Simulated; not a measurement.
Level of theory: DFT PBE, scalar-relativistic, plane waves, PAW. Settings: cutoff 420 eV, Γ-centred meshes spaced at most about 0.3 Å⁻¹, and about 0.25 Å⁻¹ or finer for metals (2π included), Gaussian smearing. No spin polarisation.

Temperature and zero-point effects are left out.

Question: Which of these relaxed structures of ScGa₂AsP₂ is the lowest in energy?
A.

```
Sc Ga P As
1.0
     4.88336    0.00000    0.00000
    -2.44168    4.22911    0.00000
     0.00000    0.00000    9.56606
Sc Ga P As
1 2 2 1
Cartesian
  0.0000 0.0000 0.0000
  2.4417 1.4097 4.7830
  0.0000 2.8194 4.7830
  0.0000 0.0000 7.2169
  0.0000 0.0000 2.3492
  0.0000 0.0000 4.7830
```

B.

```
Sc Ga P As
1.0
     4.95073    0.00000    0.00000
     0.00000    4.95073    0.00000
     0.00000    0.00000    5.15007
Sc Ga P As
1 2 2 1
Direct
  0.00000 0.00000 0.50000
  0.00000 0.50000 0.00000
  0.50000 0.00000 0.00000
  0.50000 0.50000 0.28601
  0.50000 0.50000 0.71399
  0.00000 0.00000 0.00000
```

C.

```
Sc Ga P As
1.0
     4.59358    0.00000    0.00000
    -2.29679    3.97815    0.00000
     0.00000    0.00000   10.36579
Sc Ga P As
1 2 2 1
Direct
  0.00000 0.00000 0.50000
  0.00000 0.00000 0.22870
  0.00000 0.00000 0.77130
  0.33333 0.66667 0.50000
  0.66667 0.33333 0.50000
  0.00000 0.00000 0.00000
```

D.

```
Sc Ga P As
1.0
     3.74480    0.00000    0.00000
     0.00000    3.74480    0.00000
     0.00000    0.00000    7.71969
Sc Ga P As
1 2 2 1
Direct
  0.50000 0.50000 0.00000
  0.50000 0.00000 0.64467
  0.00000 0.50000 0.35533
  0.50000 0.00000 0.30879
  0.00000 0.50000 0.69120
  0.00000 0.00000 0.00000
```

E.

```
Sc Ga P As
1.0
     5.06003    0.00000    0.00000
     0.00000    5.06003    0.00000
     0.00000    0.00000    5.26599
Sc Ga P As
1 2 2 1
Direct
  0.50000 0.50000 0.00000
  0.00000 0.00000 0.74637
  0.00000 0.00000 0.25363
  0.00000 0.50000 0.00000
  0.50000 0.00000 0.00000
  0.50000 0.50000 0.50000
```

Answer: D. The next of these, E, lies 0.35 eV/atom higher. Forms: D P-4m2; E P4/mmm; B P4/mmm; C P6/mmm; A P6/mmm. Counting As or P atoms around Ga and Sc (for each partner element, those within 1.25 times its shortest distance or 1.15 times the sum of covalent radii, where it is the nearest in units of that sum or under 1.3; a plus sign parts groups by distance over the sum of covalent radii; the shortest distance is added where it exceeds 1.18 times the sum of covalent radii): D has Sc 4+4, Ga 5; E has Sc 6, Ga 4 from 2.9 Å; B has Sc 2, Ga 2+4; C has Sc 6, Ga 1; A has Sc 2, Ga 3. B holds P–P pairs (shortest 2.20 Å) (bonds between like non-metal atoms; other contacts aren't counted). All come from invented guesses.

For metals, differences of a few meV/atom aren't resolved. Cells relaxed within their symmetry can be saddle points. Some types were kept out of the candidates beforehand, so the set may lack a known form.
